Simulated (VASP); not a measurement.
# La, partial densities around the Fermi level: which settings are enough?

La, P6_3/mmc (no. 194), 2 atoms in the cell. PBE, partial densities in energy windows; PAW potentials La (PBE set). VASP 6.6.1.

Wanted: states in the windows, as if all were filled within 5 %; shares of the elements in the window within 0.02.

POSCAR:
```
La
1.0
    3.7500000000      0.0000000000      0.0000000000
   -1.8750000000      3.2475952642      0.0000000000
    0.0000000000      0.0000000000      6.0700000000
La
2
Direct
    0.6666666667      0.3333333333      0.7500000000
    0.3333333333      0.6666666667      0.2500000000
```

The series start from k mesh: 8 × 8 × 5; Cutoff ENCUT (eV): 500; Smearing SIGMA (eV): 0.05; PREC: Accurate. Each series keeps the choices made before it, and each single choice may use up half of a tolerance. Times cover all steps of a run.

## k mesh

| k mesh | States in the windows, as if all were filled, largest deviation against the largest value | Shares of the elements in the window, largest deviation | Time (s) |
|---|---|---|---|
| 4 × 4 × 3 | 29 % | 0.000 | 30 |
| 6 × 6 × 3 | 20 % | 0.000 | 33 |
| 8 × 8 × 5 | 11 % | 0.000 | 40 |
| 11 × 11 × 6 | 1.7 % | 0.000 | 68 |
| 14 × 14 × 8 | 1.1 % | 0.000 | 123 |
| 18 × 18 × 10 | 2.7 % | 0.000 | 178 |
| 22 × 22 × 12 (reference) | 0 % | 0.000 | 306 |

Chosen: 22 × 22 × 12; the next looser run is off by more than half of the tolerance, so convergence isn't shown beyond this value.

## Cutoff ENCUT (eV)

| Cutoff ENCUT (eV) | States in the windows, as if all were filled, largest deviation against the largest value | Shares of the elements in the window, largest deviation | Time (s) |
|---|---|---|---|
| 250 | 0.34 % | 0.000 | 103 |
| 300 | 0.22 % | 0.000 | 118 |
| 350 | 0.00027 % | 0.000 | 185 |
| 400 | 0.22 % | 0.000 | 155 |
| 500 | 0.22 % | 0.000 | 306 |
| 600 | 0.22 % | 0.000 | 452 |
| 750 (reference) | 0 % | 0.000 | 556 |

Chosen: 250, the loosest value from which every tighter one stays within half of the tolerance.

## Smearing SIGMA (eV)

| Smearing SIGMA (eV) | States in the windows, as if all were filled, largest deviation against the largest value | Shares of the elements in the window, largest deviation | Time (s) |
|---|---|---|---|
| 0.3 | 0.78 % | 0.000 | 89 |
| 0.2 | 0.22 % | 0.000 | 94 |
| 0.1 | 0.28 % | 0.000 | 83 |
| 0.05 | 0.11 % | 0.000 | 103 |
| 0.02 (reference) | 0 % | 0.000 | 106 |

Chosen: 0.3.

These runs use the 22 × 22 × 12 mesh, and narrower widths need denser meshes.

## PREC

| PREC | States in the windows, as if all were filled, largest deviation against the largest value | Shares of the elements in the window, largest deviation | Time (s) |
|---|---|---|---|
| Accurate | 0 % | 0.000 | 89 |
| Normal | 0 % | 0.000 | 56 |
| Single | 0.00027 % | 0.000 | 93 |

Chosen: Normal, the fastest of those that stay within half of the tolerance.

## All choices together

| Input | States in the windows, as if all were filled, largest deviation against the largest value | Shares of the elements in the window, largest deviation | Time (s) |
|---|---|---|---|
| program defaults, k points 0.5 per Å apart (naive) | 23 % | 0.000 | 6.1 |
| chosen settings | 0.45 % | 0.000 | 56 |
| reference settings throughout | 0 % | 0.000 | 598 |

The chosen settings stay within the tolerance of the reference run, but the reference itself isn't shown to be converged in: k mesh.

Values of the reference run: States in the windows, as if all were filled: 1.979, 3.171, 3.669, 2.598 electrons a cell; Shares of the elements in the window: 1, 1, 1, 1.

## The input

INCAR.step1:
```
SYSTEM = La
PREC     = Normal         ! precision mode
ENCUT    = 250            ! plane-wave cutoff, eV
EDIFF    = 1E-6           ! SCF threshold, eV
ISMEAR   = 0              ! smearing method
SIGMA    = 0.3            ! smearing width, eV
LASPH    = .True.         ! aspherical terms in the spheres
LREAL    = .False.        ! projectors in reciprocal space
ALGO     = Normal         ! electronic algorithm
NELM     = 120            ! most SCF steps
LWAVE    = .True.         ! write WAVECAR
LCHARG   = .False.        ! write CHGCAR
NBANDS   = 22             ! bands
KPAR     = 2            
GGA      = PE             ! functional
LMAXMIX  = 6              ! l up to which the mixer works
```

INCAR.step2, as INCAR.step1 but for:
```
- LWAVE = .True.
- KPAR = 2
+ ISTART = 1
+ LWAVE = .False.
+ LPARD = .True.
+ NBMOD = -3
+ EINT = -0.25 0.25
```

INCAR.step3, as INCAR.step2 but for:
```
- EINT = -0.25 0.25
+ EINT = -1 0
```

INCAR.step4 to INCAR.step5 change the same tag again: EINT = 0 1, -2 -1.

KPOINTS:
```
Automatic mesh
0
Gamma
  22 22 12
  0 0 0
```

Commands (each step's output is kept before the next begins):
```
cat potpaw_PBE.64/La/POTCAR > POTCAR
cp INCAR.step1 INCAR
mpirun -np 2 vasp_std > vasp.out
cp INCAR.step2 INCAR
mpirun -np 1 vasp_std > vasp.out
cp INCAR.step3 INCAR
mpirun -np 1 vasp_std > vasp.out
cp INCAR.step4 INCAR
mpirun -np 1 vasp_std > vasp.out
cp INCAR.step5 INCAR
mpirun -np 1 vasp_std > vasp.out
```

The chosen input took VASP 6.6.1 56 s on 2 cores (Intel Xeon Platinum 8488C (Sapphire Rapids)), a shared host.
